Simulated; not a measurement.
## InP under strain — field gradients at the nuclei

The cell is an entry of the Crystallography Open Database (COD), relaxed with PBE at fixed cell and then changed (z stretched by 1 %, ions relaxed).

```yaml
crystal:
  lattice:
    - [0.00000, 2.93435, 2.96369]
    - [2.93435, 0.00000, 2.96369]
    - [2.93435, 2.93435, 0.00000]
  atoms:
    - { symbol: In, position: [0.00000, 0.00000, 0.00000] }
    - { symbol: P, position: [0.25000, 0.25000, 0.25000] }
```

Atom numbers follow the list; atoms alike are taken as one site, whose name carries the number of the first.

Computed with an electronic-structure code: DFT, PBE, plane waves and PAW, scalar-relativistic, 420 eV cutoff, Γ-centred 13×13×13 k-points, Fermi–Dirac smearing 0.02 eV.

Conventions: |V_zz| ≥ |V_yy| ≥ |V_xx|, η = (V_xx − V_yy)/V_zz, C_Q = eQV_zz/h. Directions are in the Cartesian axes of the cell vectors above, for the atom listed; none is given where the gradient is under 0.02 or η is above 0.95.

```tsv
site	first atom	first shell	V_zz (10²¹ V/m²)	η	direction of V_zz (x, y, z)
In	1	4 P at 2.55 Å	-0.39	0.00	0.00 0.00 1.00
P	2	4 In at 2.55 Å	0.13	0.00	0.00 0.00 1.00
```

An axis of threefold or higher order runs through In and P, so V_zz lies along it and η is zero.

Without spin–orbit coupling (the program notes it for In) the gradients can shift by some per cent, and by up to a factor of two, as the program warns.

The run behind this (2 atoms in its input) took 15 s on one thread of Intel Xeon Platinum 8488C (Sapphire Rapids), with a peak memory of 0.57 GiB. Command: `dft run input.yaml --threads 1 --pin off --max-ram 3072MiB --backend cpu --events-out ev --progress --plain --runs-dir out`. The host was shared with other jobs. The program was a development build.
